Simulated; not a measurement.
## CoH4I2O2, settings compared

Input:

```yaml
crystal:
  lattice:
    - [3.96928553, 4.66423367, 0.0]
    - [3.96928553, -4.66423367, 0.0]
    - [0.51340208, 0.0, -3.85800871]
  atoms:
    - { symbol: Co, position: [0.0, 0.0, 0.0] }
    - { symbol: I, position: [0.2373, 0.2373, 0.4418] }
    - { symbol: I, position: [0.7627, 0.7627, 0.5582] }
    - { symbol: O, position: [0.2378, 0.7622, 0.0] }
    - { symbol: O, position: [0.7622, 0.2378, 0.0] }
    - { symbol: H, position: [0.376155, 0.759709, 0.818848] }
    - { symbol: H, position: [0.240291, 0.623845, 0.181152] }
    - { symbol: H, position: [0.623845, 0.240291, 0.181152] }
    - { symbol: H, position: [0.759709, 0.376155, 0.818848] }
  symmetry: { tolerance: 0.0003 }
kpoints:
  mp_grid: { grid: [3, 3, 5], shift: [0, 0, 0] }
magnetization:
  spin_polarized: false
scf:
  occupations: { method: fermi_dirac }
hamiltonian:
  pseudopotentials: { kind: paw }
  xc: lda
basis:
  ecutwfc: 420
output:
  forces: true
  stress: true
  eigenvalues: true
```

Run with:

```bash
dft run input.yaml --threads 1 --pin off --max-ram 2560MiB --backend cpu --events-out ev --progress --plain --runs-dir out
```

Origin of the cell: a known structure type with other elements, at an estimated volume, so it need not be a known compound.

The smearing width isn't typed, so it takes its default of 0.1 eV.

Output of this run (shortened):

```
SCF iter   1: F=—  HF=-20946.938598 eV  Δρ=9.13e-3  dr2=5.88e-2  defer=34
SCF iter   2: F=—  HF=-20946.931520 eV  Δρ=6.41e-3  dr2=2.65e-2  defer=45
SCF iter   3: F=—  HF=-20946.924328 eV  Δρ=5.13e-3  dr2=1.39e-2  defer=45
SCF iter   4: F=—  HF=-20946.921944 eV  Δρ=2.33e-3  dr2=4.79e-3  defer=45
SCF iter   5: F=—  HF=-20946.921301 eV  Δρ=1.19e-3  dr2=1.55e-3  defer=45
SCF iter   6: F=—  HF=-20946.921181 eV  Δρ=5.91e-4  dr2=4.20e-4  defer=45
SCF iter   7: F=—  HF=-20946.921153 eV  Δρ=2.62e-4  dr2=8.40e-5  defer=45
SCF iter   8: F=—  HF=-20946.921148 eV  Δρ=1.45e-4  dr2=1.61e-5  defer=43
SCF iter   9: F=—  HF=-20946.921146 eV  Δρ=4.57e-5  dr2=2.03e-6  defer=43
SCF iter  10: F=—  HF=-20946.921146 eV  Δρ=2.89e-5  dr2=6.63e-7  defer=43
SCF iter  11: F=-20946.921146 eV  HF=-20946.921146 eV  Δρ=1.04e-5  dr2=5.87e-8
SCF 1 converged in 11 iterations: F = -20946.921146 eV  dr2 = 5.87e-8
SCF converged after 11 iterations
Free energy (F): -20946.921146 eV
Harris-Foulkes:  -20946.921146 eV  (|F-HF|=3.12e-8)
Internal energy: -20946.739299 eV  (E = F + TS)
E sigma→0 (E₀):  -20946.830222 eV
Entropy (-TS):   -0.181847 eV (-20.205 meV/atom)
Fermi energy:    4.988455 eV
--- Per-component energies (eV) ---
  E_band       = -1343.323738
  E_kinetic    = 1218.707133
  E_local      = -10229.758730  (includes V_loc(G=0)·N_el)
  E_nonlocal   = 403.851457
  E_hartree    = 4678.166280
  E_xc         = -583.064318
  E_vxc        = -682.140819  (∫ρ·V_xc dr)
  E_paw        = -11072.307759  (= ΣΔE_a)
  E_vpaw       = -1410.327852  (= ΣTr[D̂ρ^β])
  E_aug_tail   = 0.000890  (compensation charges beyond the density's cutoff)
  E_ewald      = -5364.508776
  E_core_change = 2.174524  (= ΣΔE_core)
  E_smearing   = -0.181847  (= −TS)
  Σ components = -20946.921146   (vs F -20946.921146, Δ=0.00e0)
--- Forces (eV/Å), atoms counted from 1 ---
  atom   1  Co     0.000000     0.000000     0.000000
  atom   2  I     -0.806190     0.000000    -0.049841
[… 2 lines left out …]
  atom   5  O      0.000000    -1.907716     0.000000
  atom   6  H     -0.713821    -1.569453    -1.369670
  atom   7  H      0.713821    -1.569453     1.369670
  atom   8  H      0.713821     1.569453     1.369670
  atom   9  H     -0.713821     1.569453    -1.369670
  max |Σ_I F_I| component: 2.22e-16 eV/Å
--- Stress (GPa, compression-positive) ---
       -7.078095       0.000000      -2.750541
        0.000000     -11.616623       0.000000
       -2.750543       0.000000      -9.126281
  P = ⅓ Tr σ = -9.2737 GPa (-92.737 kbar)
```

The same input was run again with these changes:

1. `scf.eigensolver.kind` default → davidson; `basis.precision` default → f64; `scf.mixing.algorithm` default → broyden; `scf.mixing.beta` default → 0.3
2. `scf.convergence.dr2_threshold` default → 1.0e-11
3. `kpoints.mp_grid.grid` [3, 3, 5] → [4, 4, 6]
4. `scf.max_iter` default → 5

```csv
run,end,SCF iterations,P (GPa),max force component (eV/Å),gap on mesh (eV),moment (μB),ΔE(σ→0) (meV/atom)
base,converged,11,-9.27,1.908,–,–,0
1,converged,12,-9.27,1.908,–,–,0.00
2,converged,16,-9.27,1.908,–,–,0.00
3,converged,11,-9.26,1.915,–,–,0.67
4,SCF not converged,5,–,–,–,–,–
```

Energies are compared only where functional, datasets, charge and starting cell are the same.

Caveats of the base run: no spin polarisation, so a magnetic state may lie lower; no spin-orbit coupling, though heavy elements are present; the k mesh is coarse if the cell is a metal.

Time of the base run: 2.7 s on 1 thread of AMD EPYC 9R45 (Zen 5) (shared host), peak memory 0.48 GiB, from the program's own first density.
